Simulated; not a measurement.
Level of theory: DFT PBE, scalar-relativistic, plane waves, PAW. All cells share a 420 eV cutoff and Γ-centred k meshes spaced about 0.3 Å⁻¹ or finer (0.25 for metals, 2π included). No spin polarisation.

Temperature and zero-point effects are left out.

Two forms of ZrTa2N4 were relaxed alike.

A.

```
CELL_PARAMETERS angstrom
0.00000 4.45623 4.45623
4.45623 0.00000 4.45623
4.45623 4.45623 0.00000
ATOMIC_POSITIONS crystal
Zr 0.50000 0.50000 0.50000
Zr 0.75000 0.75000 0.75000
Ta 0.12500 0.12500 0.62500
Ta 0.12500 0.12500 0.12500
Ta 0.62500 0.12500 0.12500
Ta 0.12500 0.62500 0.12500
N 0.36553 0.90341 0.36553
N 0.90341 0.36553 0.36553
N 0.36553 0.36553 0.90341
N 0.36553 0.36553 0.36553
N 0.34659 0.88447 0.88447
N 0.88447 0.34659 0.88447
N 0.88447 0.88447 0.34659
N 0.88447 0.88447 0.88447
```

B.

```
CELL_PARAMETERS angstrom
10.70403 0.00000 0.00000
0.00000 3.09014 0.00000
0.00000 0.00000 5.19388
ATOMIC_POSITIONS crystal
Zr 0.50000 0.00000 0.00000
Zr 0.00000 0.00000 0.00000
Ta 0.75000 0.50000 0.82259
Ta 0.25000 0.00000 0.64806
Ta 0.25000 0.50000 0.17741
Ta 0.75000 0.00000 0.35194
N 0.63257 0.00000 0.67972
N 0.36743 0.00000 0.32028
N 0.36908 0.50000 0.83928
N 0.63092 0.50000 0.16072
N 0.86743 0.00000 0.67972
N 0.13257 0.00000 0.32028
N 0.86908 0.50000 0.16072
N 0.13092 0.50000 0.83928
```

Problem. Which form is favoured at zero pressure, and by what margin per atom?

Solution. B is lower, by 16 meV/atom. A has the spinel type, space group Fd-3m (No. 227), 12.6 Å³/atom and no gap on its mesh; B has space group Pmma (No. 51), 12.3 Å³/atom and no gap. Counting N atoms around Ta and Zr (those within 1.25 times the shortest such distance or 1.15 times the sum of covalent radii, 1.27 where that leaves under three), A has Zr 4, Ta 6 and B has Zr 6, Ta 6. The denser one is the lower, and pressure would at first widen the difference. In A, Zr has 4 N at 2.08 Å and 12 Ta at 3.69 Å; around Ta lie 6 N at 2.15 Å, 6 Ta at 3.15 Å, 6 Zr at 3.69 Å, 2 N at 3.71 Å and 6 N at 3.91 Å; around N lie 1 Zr at 2.08 Å and 3 Ta at 2.15 Å. In B, Zr is surrounded by 6 N at 2.19–2.25 Å, 2 Zr at 3.09 Å and 6 Ta at 3.22–3.24 Å; Ta on its first site has 6 N at 2.13–2.17 Å, 2 Ta at 2.89 Å, 4 Ta at 3.09–3.15 Å and 4 Zr at 3.22 Å; N on its first site is surrounded by 3 Ta at 2.12–2.13 Å, 1 Zr at 2.19 Å and 1 N at 2.51 Å; 2 more sites not described. Both come from trial cells of a structure search, whose lowest cell (P2/m, 12.3 Å³/atom) lies 53 meV/atom below the lower of the two.

For metals, differences of a few meV/atom aren't resolved. Spin–orbit coupling, which can matter for Ta, is left out. Trial moments fell under 0.15 μB along the way in Fd-3m and Pmma; another start might hold them. With atoms moved at random, B came back. A had no clear such test and can be a saddle point. Some types were kept out of the candidates beforehand, so the set may lack a known form.

Wall times, where recorded: PBE single point (4 runs, 14 atoms), 11 to 34 s each; PBE cell relaxation (3 runs, 7 to 14 atoms), 24 s to 4 min each. They ran on one thread of AMD EPYC 9R45 (Zen 5). Launch command: `dft run input.yaml --threads 1 --pin off --max-ram 2560MiB --backend cpu --events-out ev --progress --plain --runs-dir out`. Each time covers all that its run computed. The hosts were shared, so the times are rough. The program was a development build.
